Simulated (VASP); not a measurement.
## B16As15 (a cell with a defect): single point with PBE

B16As15 (a cell with a defect):

```
B As
1.0
    -4.80934    4.80934   -4.80934
     4.80934    4.80934    4.80934
     4.80934   -4.80934   -4.80934
B As
16 15
Direct
  0.00043 0.99723 0.75013
  0.99621 0.24751 0.49865
  0.00060 0.49873 0.24845
  0.03948 0.78936 0.04051
  0.25057 0.00037 0.50328
  0.25100 0.25196 0.25193
  0.24760 0.49879 0.00177
  0.24768 0.75031 0.75020
  0.50220 0.00026 0.25177
  0.49763 0.24735 0.99727
  0.45899 0.49877 0.75017
  0.49759 0.74586 0.49868
  0.74906 0.99730 0.00176
  0.74916 0.20839 0.75011
  0.74924 0.49895 0.45993
  0.74921 0.75031 0.24855
  0.99767 0.00019 0.99881
  0.00197 0.25024 0.75023
  0.00191 0.49889 0.50158
  0.99780 0.74745 0.25154
  0.24907 0.99878 0.75019
  0.24785 0.24594 0.49744
  0.24907 0.49864 0.25019
  0.25059 0.74753 0.99890
  0.49633 0.99732 0.49741
  0.49646 0.24601 0.24861
  0.50044 0.49894 0.00297
  0.50039 0.75148 0.75015
  0.74922 0.99881 0.25028
  0.74909 0.25009 0.00288
  0.74911 0.75153 0.50157
```

The cell was built by a generator and needn't be a form met in nature.

```yaml
Program: VASP 6.6.1
Task: single point
Functional: PBE
Potentials_or_basis: VASP PAW PBE potentials, release 64 (B, As)
Cutoff: 520 eV
k_mesh: 1 × 1 × 1, shifted
Occupations: fermi-dirac, width 0.01 eV
Spin: no spin polarisation
Dipole_correction: no
Charge: 2
Further_INCAR_settings: LREAL = Auto; ALGO = Normal; EDIFF = 1e-07; NBANDS = 82; NELECT = 121.0
```

```yaml
Largest_force: 0.041 eV/Å
Band_gap_on_the_k_mesh: none (metal or under the smearing width)
```

Forces on the atoms (eV/Å):
```
B    0.002  0.020 -0.007
B   -0.012 -0.010 -0.022
B    0.019 -0.017 -0.016
B   -0.028 -0.028  0.001
B   -0.026 -0.009 -0.006
B   -0.020 -0.025  0.025
B   -0.001  0.010 -0.001
B    0.000  0.001 -0.002
B   -0.005  0.002  0.012
B   -0.006  0.004  0.011
B   -0.014  0.009 -0.012
B   -0.005 -0.006  0.001
B   -0.002  0.006  0.008
B    0.024  0.010  0.018
B    0.005 -0.032 -0.016
B    0.019 -0.019 -0.013
As   0.016  0.020  0.005
As  -0.009  0.002  0.009
As  -0.009  0.015  0.002
As   0.001 -0.001 -0.003
As   0.010  0.010 -0.001
As   0.014  0.008  0.013
As   0.009  0.029 -0.002
As  -0.007 -0.003  0.002
As   0.007 -0.002  0.010
As   0.013 -0.013 -0.015
As  -0.013 -0.010 -0.020
As  -0.004  0.010 -0.008
As   0.008  0.015  0.006
As   0.008 -0.005  0.002
As   0.006  0.010  0.018
```

Levels at points of the mesh, in eV from the Fermi level:
```
           k point  band 58  band 59  band 60  band 61  band 62  band 63  band 64  band 65
(0.25, 0.25, 0.25)    -0.54    -0.54    -0.53     0.00     1.60     1.60     1.60     3.00
```

It took 110 s on 1 thread of Intel(R) Xeon(R) Platinum 8488C (Sapphire Rapids) (shared host), peak memory 0.56 GiB.

Caveat: the cell carries a net charge on a neutralising background, which shifts energy and pressure; the cell is charged against a uniform background, so pressure and absolute levels hang on convention.
